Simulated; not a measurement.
# VO: changes ranked by their effect on the spin moment of the cell

```
CELL_PARAMETERS angstrom
0.00000 2.12274 2.12274
2.12274 0.00000 2.12274
2.12274 2.12274 0.00000
ATOMIC_POSITIONS crystal
V 0.00000 0.00000 0.00000
O 0.50000 0.50000 0.50000
```

Atom numbers follow the list: V1, O2.

The conventional cell has a = 4.245 Å, b = 4.245 Å, c = 4.245 Å, α = 90.00°, β = 90.00°, γ = 90.00°. Around V (atom 1) lie 6 O at 2.12 Å. O (atom 2) has 6 V at 2.12 Å as nearest neighbours.

The cell was built from the rocksalt type and relaxed in the same program, and has space group Fm-3m; it needn't be a known or the stable phase.

Semilocal functionals without U often leave such compounds metallic or with too small a gap, and the real magnetic order may differ.

Other magnetic orders may lie lower; this is the state that the run reached.

All numbers below come from DFT, PBE, all-electron LAPW, scalar-relativistic.

Numerical set-up: a Γ-centred 13×13×13 k mesh, Fermi–Dirac smearing of 0.03 eV, basis error target 0.5 meV/atom, spin-polarised from start moments V1 1.5 μB.

In this reference run the spin moment of the cell is 1.78 μB. Each change below is made alone, on the same k mesh, with fractional coordinates held unless an atom is moved; x, y and z are the Cartesian axes. Moments of metals move by some hundredths of a μB with the k mesh.

Problem. Order the changes by the shift of the spin moment of the cell, most negative first.
A. atom 2 (O) moved by (0.0462, 0.0462, 0.0462) Å
B. volume scaled by 0.97
C. volume scaled by 1.03
D. volume scaled by 0.9405
E. functional r2scan
F. functional lda

Solution. F (-1.16 μB), D (-0.55 μB), B (-0.33 μB), A (-0.03 μB), C (+0.27 μB), E (+0.98 μB).

Timing: 7 timed runs behind this (inputs of 2 atoms) needed 39 s to 2.8 min of wall time each (median 60 s), on one thread (processor not recorded). The program was a development build.
